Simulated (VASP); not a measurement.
# InGaN2 (P3m1) in VASP: notebook, part 2 of 2

VASP 6.6.1. Earlier steps stand in the parts before.

### Step 4. Band structure, r2SCAN

This run uses another cell than the first one, of 13.51 Å³/atom, 1.109 times its volume.

INCAR reads:

```
PREC = Accurate
ENCUT = 520
EDIFF = 1E-6
ISMEAR = 0
SIGMA = 0.02
LREAL = False
LASPH = True
NELM = 60
ALGO = Normal
ISIF = 2
LWAVE = False
LCHARG = False
METAGGA = R2SCAN
LMIXTAU = True
```

KPOINTS reads:

```
regular mesh
0
Gamma
  11 11 6
```

POSCAR reads:

```
InGaN2                                  
1.0
    3.3647743928     -0.0000000000     -0.0000000000
   -1.6823871914      2.9139801041      0.0000000000
   -0.0000000000      0.0000000000      5.5102355912
  In              Ga              N             
     1     1     2
Direct
     0.6666666699999979    0.3333333300000021    0.5000632194590123
     0.3333333300000021    0.6666666699999979    0.0025470139253090
     0.6666666699999979    0.3333333300000021    0.8953655715072738
     0.3333333300000021    0.6666666699999979    0.3520241951084049
```

KPOINTS_OPT reads:

```
path GMKGALHA,LM,KH
15
line-mode
reciprocal
 0.0000000000  0.0000000000  0.0000000000  G
 0.5000000000  0.0000000000  0.0000000000  M

 0.5000000000  0.0000000000  0.0000000000  M
 0.3333333333  0.3333333333  0.0000000000  K

 0.3333333333  0.3333333333  0.0000000000  K
 0.0000000000  0.0000000000  0.0000000000  G

 0.0000000000  0.0000000000  0.0000000000  G
 0.0000000000  0.0000000000  0.5000000000  A

 0.0000000000  0.0000000000  0.5000000000  A
 0.5000000000  0.0000000000  0.5000000000  L

 0.5000000000  0.0000000000  0.5000000000  L
 0.3333333333  0.3333333333  0.5000000000  H

 0.3333333333  0.3333333333  0.5000000000  H
 0.0000000000  0.0000000000  0.5000000000  A

 0.5000000000  0.0000000000  0.5000000000  L
 0.5000000000  0.0000000000  0.0000000000  M

 0.3333333333  0.3333333333  0.0000000000  K
 0.3333333333  0.3333333333  0.5000000000  H
```

Potentials or basis: VASP PAW PBE potentials, release 64 (In_d, Ga_d, N).

Launch:

```sh
$ cat potpaw_PBE.64/In_d/POTCAR potpaw_PBE.64/Ga_d/POTCAR potpaw_PBE.64/N/POTCAR > POTCAR
$ mpirun -np 1 vasp_std > vasp.out
```

OUTCAR:

```text
PREC = Accurate
   ENCUT = 520
   EDIFF = 1E-6
   ISMEAR = 0
   LREAL = False
   LASPH = True
   NELM = 60
   ISIF = 2
   METAGGA = R2SCAN

 ion  position               nearest neighbor table
   1  0.667  0.333  0.500-   4 2.11   4 2.11   4 2.11   3 2.18   2 3.36   2 3.36   2 3.36   2 3.38
                             2 3.38   2 3.38
   2  0.333  0.667  0.003-   4 1.93   3 2.03   3 2.03   3 2.03   1 3.36   1 3.36   1 3.36   1 3.38
                             1 3.38   1 3.38
   3  0.667  0.333  0.895-   2 2.03   2 2.03   2 2.03   1 2.18
   4  0.333  0.667  0.352-   2 1.93   1 2.11   1 2.11   1 2.11

  LATTYP: Found a hexagonal cell.
 ALAT       =     3.3647743928
 C/A-ratio  =     1.6376240865

  Lattice vectors:

 A1 = (   3.3647743928,   0.0000000000,   0.0000000000)
 A2 = (  -1.6823871914,   2.9139801041,   0.0000000000)
 A3 = (   0.0000000000,   0.0000000000,   5.5102355912)

Analysis of symmetry for initial positions (statically):
=====================================================================
 Subroutine PRICEL returns:
 Original cell was already a primitive cell.

 Routine SETGRP: Setting up the symmetry group for a
 hexagonal supercell.

 Subroutine GETGRP returns: Found  6 space group operations
 (whereof  6 operations were pure point group operations)
 out of a pool of 24 trial point group operations.

The static configuration has the point symmetry C_3v.

Analysis of symmetry for dynamics (positions and initial velocities):
=====================================================================
 Subroutine PRICEL returns:
 Original cell was already a primitive cell.

 Routine SETGRP: Setting up the symmetry group for a
 hexagonal supercell.

 Subroutine GETGRP returns: Found  6 space group operations
 (whereof  6 operations were pure point group operations)
 out of a pool of 24 trial point group operations.

The dynamic configuration has the point symmetry C_3v.

 Subroutine INISYM returns: Found  6 space group operations
 (whereof  6 operations are pure point group operations),
 and found     1 'primitive' translations

----------------------------------------------------------------------------------------

                                     Primitive cell

  volume of cell :      54.0272

  direct lattice vectors                    reciprocal lattice vectors
     3.364774393  0.000000000  0.000000000     0.297196746  0.171586621  0.000000000
    -1.682387191  2.913980104  0.000000000     0.000000000  0.343173242  0.000000000
     0.000000000  0.000000000  5.510235591     0.000000000  0.000000000  0.181480444

  length of vectors
     3.364774393  3.364774392  5.510235591     0.343173242  0.343173242  0.181480444

  position of ions in fractional coordinates (direct lattice)
     0.666666670  0.333333330  0.500063219
     0.333333330  0.666666670  0.002547014
     0.666666670  0.333333330  0.895365572
     0.333333330  0.666666670  0.352024195

  ion indices of the primitive-cell ions
   primitive index   ion index
                 1           1
                 2           2
                 3           3
[... 23 lines left out ...]
 Subroutine IBZKPT returns following result:
 ===========================================

 Found     84 irreducible k-points:

 Following reciprocal coordinates:
            Coordinates               Weight
  0.000000  0.000000  0.000000      1.000000
  0.090909  0.000000  0.000000      6.000000
  0.181818  0.000000  0.000000      6.000000
  0.272727  0.000000  0.000000      6.000000
  0.363636  0.000000  0.000000      6.000000
  0.454545  0.000000  0.000000      6.000000
[... 16 lines left out ...]
  0.000000  0.272727  0.166667      6.000000
  0.363636  0.000000  0.166667      6.000000
 [... further k-points ...]
   k-points           NKPTS =     84   k-points in BZ     NKDIM =     84   number of bands    NBANDS=     22
   number of dos      NEDOS =    301   number of ions     NIONS =      4
   total plane-waves  NPLWV =  32928
   dimension x,y,z NGX =    28 NGY =   28 NGZ =   42
[... 18 lines left out ...]
   IBRION =     -1    ionic relax: 0-MD 1-quasi-New 2-CG
   NFREE  =      0    steps in history (QN), initial steepest desc. (CG)
   ISIF   =      2    stress and relaxation
   ISYM   =      2    0-nonsym 1-usesym 2-fastsym
   POTIM  = 0.5000    time-step for ionic-motion
   TEBEG  =    0.0;   TEEND  =   0.0 temperature during run
   PSTRESS=    0.0 pullay stress
   NELECT =      36.0000    total number of electrons
   NUPDOWN=      -1.0000    fix difference up-down
   EMIN   =  10.00;   EMAX   =-10.00  energy-range for DOS
   EFERMI =   0.00;   METHOD = LEGACY
   ISMEAR =     0;   SIGMA  =   0.02  broadening in eV -4-tet -1-fermi 0-gaus
   EFERMI_NEDOS =   21; number of points for ismear=-14 and -15
   IALGO  =     38    algorithm
   IMIX   =      4    mixing-type and parameters
     AMIX     =   0.40;   BMIX     =  1.00
     AMIX_MAG =   1.60;   BMIX_MAG =  1.00
  volume/ion in A,a.u.               =      13.51        91.15
  Fermi-wavevector in a.u.,A,eV,Ry     =   1.429897  2.702114 27.818547  2.044606
  Thomas-Fermi vector in A             =   2.549801
   LORBIT       =      0    0 simple, 1 ext, 2 COOP (PROOUT), +10 PAW based schemes
   METAGGA = R2SCAN    functional components
   LHFCALC =     F    Hartree Fock is set to
   AEXX    =    0.0000 exact exchange contribution
   IVDW    =     0    specifies the selected vdW correction
   LEPSILON=     F    determine dielectric tensor
   LRPA    =     F    only Hartree local field effects (RPA)
 non-spin polarized calculation
 Gauss-broadening in eV      SIGMA  =   0.02
  energy-cutoff  :      520.00
  volume of cell :       54.03
 maximum number of plane-waves:      1472
 NGX is ok and might be reduce to    28
   NGX = 13   NGY = 13   NGZ = 21

 number of electron      36.0000007 magnetization

 Free energy of the ion-electron system (eV)
  ---------------------------------------------------
  ext. energy  EPLUGINS =         0.00000000
  ---------------------------------------------------
  free energy    TOTEN  =       -53.52053911 eV

  energy without entropy =      -53.52053911  energy(sigma->0) =      -53.52053911

 E-fermi :   5.9901     XC(G=0): -11.9400

 val. band max:        5.8791613682   @ k =   0.0000   0.0000   0.0000
 cond. band min:       6.5401528715   @ k =   0.0000   0.0000   0.0000
 fundamental gap:      0.6609915033
 Fermi energy:         5.9901025786

 k-point     1 :       0.0000    0.0000    0.0000
  band No.  band energies     occupation
      1     -10.2339      2.00000
      2      -9.8311      2.00000
      3      -8.2020      2.00000
      4      -8.2020      2.00000
      5      -8.1753      2.00000
      6      -8.0412      2.00000
[... 589 lines left out ...]
     21      12.7465      0.00000
     22      13.7578      0.00000

 [... further k-points ...]

------------------------ aborting loop because EDIFF is reached ----------------------------------------

  FORCE on cell =-STRESS in cart. coord.  units (eV):
  Direction    XX          YY          ZZ          XY          YZ          ZX
  --------------------------------------------------------------------------------------
  -------------------------------------------------------------------------------------
  Total       -0.0107327     -0.0107327      0.0075010     -0.0000000      0.0000000      0.0000000
  in kB       -0.3182768     -0.3182768      0.2224422     -0.0000000      0.0000000      0.0000000
  external PRESSURE =      -0.1380371 kB  Pullay stress =       0.0000000 kB

 VOLUME and BASIS-vectors are now :
 -----------------------------------------------------------------------------
  energy-cutoff  :      520.00
  volume of cell :       54.03
      direct lattice vectors                 reciprocal lattice vectors
     3.364774393  0.000000000  0.000000000     0.297196746  0.171586621  0.000000000
    -1.682387191  2.913980104  0.000000000     0.000000000  0.343173242  0.000000000
     0.000000000  0.000000000  5.510235591     0.000000000  0.000000000  0.181480444

 POSITION                                       TOTAL-FORCE (eV/Angst)
 -----------------------------------------------------------------------------------
      1.68239      0.97133      2.75547        -0.000000      0.000000     -0.002205
     -0.00000      1.94265      0.01403         0.000000     -0.000000     -0.003404
      1.68239      0.97133      4.93368        -0.000000      0.000000     -0.004855
     -0.00000      1.94265      1.93974        -0.000000      0.000000      0.010464
 -----------------------------------------------------------------------------------
    total drift:                                0.000030     -0.000017      0.028329

  FREE ENERGIE OF THE ION-ELECTRON SYSTEM (eV)
  ---------------------------------------------------
  free  energy   TOTEN  =       -53.5205391050 eV

  energy  without entropy=      -53.5205391050  energy(sigma->0) =      -53.52053911
```

It took 6.1 min on 1 thread of Intel Xeon 6975P-C (Granite Rapids), shared host; peak memory 0.29 GiB.

Results:

* Free energy: -53.5205 eV
* Pressure: 0.0 GPa
* Largest force: 0.010 eV/Å
* Band gap on the k mesh: 0.66 eV, direct
* Band gap along the path: 0.66 eV, direct

Forces in eV/Å, atoms in the order of the input:
```
In   0.000  0.000 -0.002
Ga   0.000  0.000 -0.003
N    0.000  0.000 -0.005
N    0.000  0.000  0.010
```

Levels at the corners of the path, in eV from the valence-band top:
| point | band 15 | band 16 | band 17 | band 18 | band 19 | band 20 | band 21 | band 22 |
| --- | --- | --- | --- | --- | --- | --- | --- | --- |
| Γ | -1.24 | -0.31 | 0.00 | 0.00 | 0.66 | 3.78 | 8.11 | 9.69 |
| M | -3.95 | -2.74 | -2.15 | -0.92 | 4.46 | 5.43 | 5.53 | 8.15 |
| M | -3.95 | -2.74 | -2.15 | -0.92 | 4.46 | 5.43 | 5.53 | 8.15 |
| K | -4.61 | -2.94 | -2.74 | -2.42 | 5.03 | 6.79 | 6.87 | 8.07 |
| K | -4.61 | -2.94 | -2.74 | -2.42 | 5.03 | 6.79 | 6.87 | 8.07 |
| Γ | -1.24 | -0.31 | 0.00 | 0.00 | 0.66 | 3.78 | 8.11 | 9.69 |
| Γ | -1.24 | -0.31 | 0.00 | 0.00 | 0.66 | 3.78 | 8.11 | 9.69 |
| A | -1.00 | -1.00 | -0.27 | -0.27 | 2.97 | 3.62 | 7.17 | 9.23 |
| A | -1.00 | -1.00 | -0.27 | -0.27 | 2.97 | 3.62 | 7.17 | 9.24 |
| L | -2.25 | -2.22 | -1.66 | -1.53 | 3.74 | 4.25 | 6.86 | 8.54 |
| L | -2.25 | -2.22 | -1.66 | -1.53 | 3.74 | 4.25 | 6.86 | 8.54 |
| H | -4.11 | -3.54 | -1.84 | -1.28 | 5.87 | 5.95 | 6.32 | 7.64 |
| H | -4.11 | -3.54 | -1.84 | -1.28 | 5.87 | 5.95 | 6.32 | 7.64 |
| A | -1.00 | -1.00 | -0.27 | -0.27 | 2.97 | 3.62 | 7.17 | 9.23 |
| L | -2.25 | -2.22 | -1.66 | -1.53 | 3.74 | 4.25 | 6.86 | 8.54 |
| M | -3.95 | -2.74 | -2.15 | -0.92 | 4.46 | 5.43 | 5.53 | 8.15 |
| K | -4.61 | -2.94 | -2.74 | -2.42 | 5.03 | 6.79 | 6.87 | 8.07 |
| H | -4.11 | -3.54 | -1.84 | -1.28 | 5.87 | 5.95 | 6.32 | 7.64 |

Caveat: the PAW data sets were made with another functional, which shifts forces and pressure a little; spin-orbit coupling is left out, which moves the levels of the heavy elements. r2SCAN opens gaps a little over a GGA but as a rule still falls short of measured ones.

### Step 5. Band structure, PBEsol

This run uses another cell than the first one, of 13.38 Å³/atom, 1.099 times its volume.

INCAR reads:

```
SYSTEM = InGaN2
ALGO = Normal ; EDIFF = 1E-7
ENCUT = 520 ; GGA = PS
ISIF = 2 ; ISMEAR = 0
LASPH = .True. ; LCHARG = .False.
LREAL = .False. ; LWAVE = .False.
NELM = 100 ; PREC = Accurate
SIGMA = 0.02
```

KPOINTS reads:

```
k-points
0
Gamma
  4 4 2
  0 0 0
```

POSCAR reads:

```
InGaN2                                  
1.0
    3.3551015433     -0.0000000000      0.0000000000
   -1.6775507667      2.9056031707     -0.0000000000
    0.0000000000     -0.0000000000      5.4880491312
  In              Ga              N             
     1     1     2
Direct
     0.6666666699999979    0.3333333300000021    0.5005915659710678
     0.3333333300000021    0.6666666699999979    0.0019278494777235
     0.6666666699999979    0.3333333300000021    0.8957761224870384
     0.3333333300000021    0.6666666699999979    0.3517044620641703
```

Changes to KPOINTS_OPT since step 4:

```diff
@@ -1,3 +1,3 @@
 path GMKGALHA,LM,KH
-15
+20
 line-mode
```

Launch:

```sh
$ cat potpaw_PBE.64/In_d/POTCAR potpaw_PBE.64/Ga_d/POTCAR potpaw_PBE.64/N/POTCAR > POTCAR
$ mpirun -np 1 vasp_std > vasp.out
```

Run time: 2.3 min. Hardware: 1 thread of Intel Xeon Platinum 8375C at 2.90GHz (Ice Lake), shared host; peak memory 0.17 GiB.

Results (log left out):

```
Free energy             : -24.3302 eV
Pressure                : 0.1 GPa
Largest force           : 0.005 eV/Å
Band gap on the k mesh  : 0.30 eV, direct
Band gap along the path : 0.30 eV, direct
```

Forces in eV/Å, atoms in the order of the input:
```
In   0.000  0.000  0.000
Ga   0.000  0.000  0.005
N    0.000  0.000 -0.003
N    0.000  0.000 -0.002
```

Levels at the corners of the path, in eV from the valence-band top:
```
point  band 16  band 17  band 18  band 19  band 20  band 21
    Γ    -0.33     0.00     0.00     0.30     3.24     7.43
    M    -2.75    -2.21    -0.92     3.92     4.84     5.01
    M    -2.75    -2.21    -0.92     3.92     4.84     5.01
    K    -2.96    -2.78    -2.44     4.49     6.18     6.27
    K    -2.96    -2.78    -2.44     4.49     6.18     6.27
    Γ    -0.33     0.00     0.00     0.30     3.24     7.43
    Γ    -0.33     0.00     0.00     0.30     3.24     7.43
    A    -1.01    -0.26    -0.26     2.53     3.17     6.46
    A    -1.01    -0.26    -0.26     2.53     3.17     6.46
    L    -2.21    -1.67    -1.53     3.22     3.71     6.26
    L    -2.21    -1.67    -1.53     3.22     3.71     6.26
    H    -3.58    -1.83    -1.29     5.29     5.34     5.76
    H    -3.58    -1.83    -1.29     5.29     5.34     5.76
    A    -1.01    -0.26    -0.26     2.53     3.17     6.46
    L    -2.21    -1.67    -1.53     3.22     3.71     6.26
    M    -2.75    -2.21    -0.92     3.92     4.84     5.01
    K    -2.96    -2.78    -2.44     4.49     6.18     6.27
    H    -3.58    -1.83    -1.29     5.29     5.34     5.76
```

Caveat: the k mesh is coarse (spacing up to 0.57 Å⁻¹), so the values aren't converged; the PAW data sets were made with another functional, which shifts forces and pressure a little; spin-orbit coupling is left out, which moves the levels of the heavy elements.

### Step 6. Band structure, PBEsol

This run uses another cell than the first one, of 13.43 Å³/atom, 1.103 times its volume.

POSCAR reads:

```
InGaN2
1.0
    3.3647748500      0.0000000000      0.0000000000
   -1.6823874200      2.9139805000      0.0000000000
    0.0000000000      0.0000000000      5.4786749400
In Ga N
1 1 2
Direct
    0.6666666700      0.3333333300      0.4990837100
    0.3333333300      0.6666666700      0.9990837100
    0.6666666700      0.3333333300      0.8759162900
    0.3333333300      0.6666666700      0.3759162900
```

INCAR.step1 reads:

```
SYSTEM = InGaN2
  PREC = Accurate
  ENCUT = 520
  EDIFF = 1E-7
  ISMEAR = 0
  SIGMA = 0.02
  LREAL = .False.
  LASPH = .True.
  NELM = 100
  ALGO = Normal
  ISIF = 2
  LWAVE = .False.
  LCHARG = .True.
  GGA = PS
  NBANDS = 26
```

KPOINTS.step1 reads:

```
regular mesh
0
Gamma
  11 11 6
  0 0 0
```

INCAR.step2 reads:

```
SYSTEM = InGaN2
  PREC = Accurate
  ENCUT = 520
  EDIFF = 1E-7
  ISMEAR = 0
  SIGMA = 0.05
  LREAL = .False.
  LASPH = .True.
  NELM = 100
  ALGO = Normal
  ISIF = 2
  LWAVE = .False.
  LCHARG = .False.
  GGA = PS
  NBANDS = 26
  ICHARG = 11
```

KPOINTS.step2 reads:

```
path GMKGALHA,LM,KH
10
line-mode
reciprocal
 0.0000000000  0.0000000000  0.0000000000  G
 0.5000000000  0.0000000000  0.0000000000  M

 0.5000000000  0.0000000000  0.0000000000  M
 0.3333333333  0.3333333333  0.0000000000  K

 0.3333333333  0.3333333333  0.0000000000  K
 0.0000000000  0.0000000000  0.0000000000  G

 0.0000000000  0.0000000000  0.0000000000  G
 0.0000000000  0.0000000000  0.5000000000  A

 0.0000000000  0.0000000000  0.5000000000  A
 0.5000000000  0.0000000000  0.5000000000  L

 0.5000000000  0.0000000000  0.5000000000  L
 0.3333333333  0.3333333333  0.5000000000  H

 0.3333333333  0.3333333333  0.5000000000  H
 0.0000000000  0.0000000000  0.5000000000  A

 0.5000000000  0.0000000000  0.5000000000  L
 0.5000000000  0.0000000000  0.0000000000  M

 0.3333333333  0.3333333333  0.0000000000  K
 0.3333333333  0.3333333333  0.5000000000  H
```

Potentials or basis: VASP PAW PBE potentials, release 64 (In_d, Ga_d, N).

Launch:

```sh
$ cat potpaw_PBE.64/In_d/POTCAR potpaw_PBE.64/Ga_d/POTCAR potpaw_PBE.64/N/POTCAR > POTCAR
$ cp INCAR.step1 INCAR
$ cp KPOINTS.step1 KPOINTS
$ mpirun -np 1 vasp_std > vasp.out
$ cp INCAR.step2 INCAR
$ cp KPOINTS.step2 KPOINTS
$ mpirun -np 1 vasp_std > vasp.out
```

Wall time 2 min (1 thread of Intel Xeon Platinum 8488C (Sapphire Rapids), shared host); peak memory 0.26 GiB.

Results (log left out):

```
Band gap on the k mesh  : 0.30 eV, direct
Band gap along the path : 0.30 eV, direct
```

Levels at the corners of the path, in eV from the valence-band top:
```
point  band 15  band 16  band 17  band 18  band 19  band 20  band 21  band 22
    Γ    -1.24    -0.19     0.00     0.00     0.30     3.12     7.52     8.77
    M    -3.97    -2.74    -2.12    -1.07     3.78     4.97     5.30     7.10
    M    -3.97    -2.74    -2.12    -1.07     3.78     4.97     5.30     7.10
    K    -4.90    -2.84    -2.84    -2.57     4.72     5.76     6.94     7.23
    K    -4.90    -2.84    -2.84    -2.57     4.72     5.76     6.94     7.23
    Γ    -1.24    -0.19     0.00     0.00     0.30     3.12     7.52     8.77
    Γ    -1.24    -0.19     0.00     0.00     0.30     3.12     7.52     8.77
    A    -1.01    -1.01    -0.25    -0.25     2.47     3.18     7.11     7.50
    A    -1.01    -1.01    -0.25    -0.25     2.47     3.18     7.11     7.50
    L    -2.17    -2.07    -1.75    -1.73     3.34     3.66     6.50     7.48
    L    -2.17    -2.07    -1.75    -1.73     3.34     3.66     6.50     7.48
    H    -4.08    -3.75    -1.71    -1.40     4.92     5.93     6.10     6.64
    H    -4.08    -3.75    -1.71    -1.40     4.92     5.93     6.10     6.64
    A    -1.01    -1.01    -0.25    -0.25     2.47     3.18     7.11     7.50
    L    -2.17    -2.07    -1.75    -1.73     3.34     3.66     6.50     7.48
    M    -3.97    -2.74    -2.12    -1.07     3.78     4.97     5.30     7.10
    K    -4.90    -2.84    -2.84    -2.57     4.72     5.76     6.94     7.23
    H    -4.08    -3.75    -1.71    -1.40     4.92     5.93     6.10     6.64
```

Caveat: the log is that of the step along the path at fixed density, whose energy, stress, charges and moments have no meaning; the PAW data sets were made with another functional, which shifts forces and pressure a little; spin-orbit coupling is left out, which moves the levels of the heavy elements.

### Step 7. Summary

```tsv
level	cell	k mesh	mesh quality	gap on the mesh (eV)	pressure (GPa)
r2SCAN	P3m1, 13.51 Å³/atom	11 × 11 × 6	not flagged	0.66	0.0
PBEsol	P3m1, 13.38 Å³/atom	4 × 4 × 2	coarse	0.30	0.1
PBEsol	P3m1, 13.43 Å³/atom	11 × 11 × 6	not flagged	0.30	-
```

Alike in all rows: task band structure; potentials or basis VASP PAW PBE potentials, release 64 (In_d, Ga_d, N); no spin polarisation; cutoff (eV) 520; smearing gaussian 0.02 eV.

Caveats: some runs use coarse meshes; the PAW data sets were made with another functional, which shifts forces and pressure a little; spin-orbit coupling is left out, which moves the levels of the heavy elements.

Absolute energies hang on the potentials; compare differences alone.
